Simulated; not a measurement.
# AgF: the cell at several levels of theory

The task here is to estimate one member of a computed series from the others.

Program: an electronic-structure code. PAW datasets, plane waves, zero pressure. Values at 0 K without nuclear motion; spin polarisation is off, and the phase may be a hypothetical one.

### The system as given

This is the cell as the run starts from it, not yet at rest; its lengths are not the crystal's.

The symmetry is F-43m (No. 216, cubic); conventional cell a = 4.239 Å, 9.52 Å³ an atom. Around Ag lie 4 F at 1.84 Å; around F lie 4 Ag at 1.84 Å.

Coordinates:

```
CELL_PARAMETERS angstrom
0.00000 2.11945 2.11945
2.11945 0.00000 2.11945
2.11945 2.11945 0.00000
ATOMIC_POSITIONS crystal
Ag 0.00000 0.00000 0.00000
F 0.25000 0.25000 0.25000
```

The first run:

Input file input.yaml:

```yaml
crystal:
  lattice:
    - [0.0, 2.1194528382, 2.1194528382]
    - [2.1194528382, 0.0, 2.1194528382]
    - [2.1194528382, 2.1194528382, 0.0]
  atoms:
    - { symbol: Ag, position: [0.0, 0.0, 0.0] }
    - { symbol: F, position: [0.25, 0.25, 0.25] }
kpoints:
  mp_grid: { grid: [10, 10, 10] }
hamiltonian:
  xc: pbe
scf:
  occupations: { method: fermi_dirac, width: 0.02 }
relax:
  f_tol: 0.005
  cell: {}
```

Run with:

```console
$ dft run input.yaml --threads 2 --pin off --max-ram 2211MiB --backend cpu --events-out ev --progress --plain --runs-dir out
```

Steps of the session up to this table: Relaxing with PBE; Relaxation with r2SCAN; Relaxing with PBEsol; Relaxation with LDA; Relaxing with HSE06.

One table of the session follows, with a row left open; its other results are not shown here.

It belongs to the step «The cells side by side». 

| level | a (Å) | volume (Å³/atom) |
| --- | --- | --- |
| PBE | 5.467 | 20.423 |
| r2SCAN | ? | ? |
| PBEsol | 5.322 | 18.842 |
| LDA | 5.198 | 17.559 |
| HSE06 | 5.439 | 20.109 |

Estimate the missing values for r2SCAN.

The run gave: a (Å): 5.348; volume (Å³/atom): 19.124. In the column «a (Å)» it lies between PBEsol (5.322) and HSE06 (5.439).

In words: From the start to the first minimum the volume moved by +114.5 %. The volume runs from LDA (least) to PBE (most), a spread of 16.3 %, or 5.2 % in length if all axes shared it alike. The meshes differ: PBE 10×10×10, r2SCAN 8×8×8, PBEsol 8×8×8, LDA 8×8×8, HSE06 6×6×6.

Wall time of the runs with 2 atoms in the input: PBEsol relaxation, 6.9 s; LDA relaxation, 7.2 s; r2SCAN relaxation, 12 s; PBE relaxation, 24 s; HSE06 relaxation, 79 s. They ran on 2 threads of Arm Neoverse V2. The times give a sense of scale, and aren't a controlled comparison. The hosts were shared with other jobs. The program was a development build.
